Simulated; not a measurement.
Theory: DFT PBE, scalar-relativistic, plane waves, PAW. All cells share a 420 eV cutoff and Γ-centred k meshes spaced at most about 0.3 Å⁻¹ (about 0.25 or finer for metals, 2π included). No spin polarisation in the final relaxations.

These are static total energies at zero pressure. All come from trial cells, and lower structures may exist.

Question: Order these relaxed structures of TiAl₂N₃ by energy, lowest first, with the energy over the lowest of them.
A.

Space group R-3m:H (No. 166). a = 5.496 Å, b = 5.496 Å, c = 7.774 Å, α = 90.00°, β = 90.00°, γ = 120.00°
```json
{"atom": "Ti", "site": "3b", "symmetry": "-3m", "x": "0.3333", "y": "0.6667", "z": "0.1667"}
{"atom": "Al", "site": "6c", "symmetry": "3m", "x": "0.3333", "y": "0.6667", "z": "0.8455"}
{"atom": "N", "site": "9e", "symmetry": ".2/m", "x": "0.0000", "y": "0.5000", "z": "0.0000"}
```

B.

Space group P3m1 (No. 156). a = 3.150 Å, b = 3.150 Å, c = 7.827 Å, α = 90.00°, β = 90.00°, γ = 120.00°
```tsv
atom	site	symmetry	x	y	z
Ti	1a	3m.	0.0000	0.0000	0.3299
Al	1b	3m.	0.3333	0.6667	0.9970
Al	1c	3m.	0.6667	0.3333	0.6744
N	1a	3m.	0.0000	0.0000	0.0705
N	1c	3m.	0.6667	0.3333	0.4273
N	1b	3m.	0.3333	0.6667	0.7509
```

C.

Space group Pm (No. 6). a = 5.485 Å, b = 3.166 Å, c = 7.775 Å, α = 90.00°, β = 90.17°, γ = 90.00°
| atom | site | symmetry | x | y | z |
| --- | --- | --- | --- | --- | --- |
| Ti | 1b | m | 0.2491 | 0.5000 | 0.1664 |
| Ti | 1b | m | 0.5852 | 0.5000 | 0.8343 |
| Al | 1a | m | 0.7497 | 0.0000 | 0.1676 |
| Al | 1b | m | 0.9167 | 0.5000 | 0.5003 |
| Al | 1a | m | 0.4141 | 0.0000 | 0.5041 |
| Al | 1a | m | 0.0882 | 0.0000 | 0.8292 |
| N | 1b | m | 0.2434 | 0.5000 | 0.9104 |
| N | 1b | m | 0.5841 | 0.5000 | 0.5759 |
| N | 1a | m | 0.4209 | 0.0000 | 0.2548 |
| N | 1a | m | 0.7606 | 0.0000 | 0.9201 |
| N | 1b | m | 0.9078 | 0.5000 | 0.2551 |
| N | 1a | m | 0.0802 | 0.0000 | 0.5818 |

Answer: B (0 meV/atom), C (66 meV/atom), A (864 meV/atom). Forms: B Ti and Al ordered on zinc blende sites, P3m1; C Ti and Al ordered on zinc blende sites, Pm; A R-3m. Counting N atoms around Al and Ti (those within 1.25 times the shortest such distance or 1.15 times the sum of covalent radii): B has Ti 4, Al 4; C has Ti 4, Al 4; A has Ti 6, Al 3.

With atoms moved at random, P3m1 came back. Other cells relaxed within their symmetry can be saddle points. The Pm cell of TiAl2N3 came from shaking the R-3m one. Some candidate types were left out of the draw beforehand, so a known form may be missing.

Run times: 3 of the runs behind this (PBE cell relaxation; inputs of 6 to 12 atoms) took 32 s to 4.7 min of wall time each, on one thread of Intel Xeon 6975P-C (Granite Rapids) or Intel Xeon Platinum 8259CL (Skylake/Cascade Lake). Launch command: `dft run input.yaml --threads 1 --pin off --max-ram 2560MiB --backend cpu --events-out ev --progress --plain --runs-dir out`. The hosts were shared, and the program was a development build.
